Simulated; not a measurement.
Computed with DFT PBE, scalar-relativistic, plane waves, PAW. All cells share a 420 eV cutoff and Γ-centred k meshes spaced about 0.3 Å⁻¹ or finer (0.25 for metals, 2π included). Collinear spin where magnetic atoms keep a moment.

A search over trial structures of Be₃NiS₄ gave this relaxed cell. It has ferromagnetic moments up to 1.2 μB.

```
Be Ni S
1.0
     4.95870    0.00000    0.00000
     0.00000    4.95870    0.00000
     0.00000    0.00000    4.95870
Be Ni S
3 1 4
Direct
  0.50000 0.50000 0.00000
  0.50000 0.00000 0.50000
  0.00000 0.50000 0.50000
  0.00000 0.00000 0.00000
  0.25944 0.25944 0.25944
  0.25944 0.74056 0.74056
  0.74056 0.25944 0.74056
  0.74056 0.74056 0.25944
```

Question: Is this structure dynamically stable?

Answer: As far as tested, yes. The phonons on a 2×2×2 q mesh of the computed 8-atom cell show no imaginary mode. (Phonon run: 6×6×6 k mesh, Gaussian smearing of 0.10 eV.) The optical modes at Γ run from 132 to 571 cm⁻¹. Be is surrounded by 4 S at 2.12 Å; Ni is surrounded by 4 S at 2.23 Å; around S lie 3 Be at 2.12 Å and 1 Ni at 2.23 Å.

No Hubbard U is applied to the 3d shell of Ni. The magnetic state reached may not be the lowest. Phonons of metals hang on the k mesh and the smearing.

Wall-clock times, where recorded: PBE cell relaxation (8 atoms), 28 s on one thread; PBE phonon run, 4 min on 3 threads. They ran on Intel Xeon 6975P-C (Granite Rapids). Each time covers all that its run computed. The hosts were shared, so the times are rough. The program was a development build.
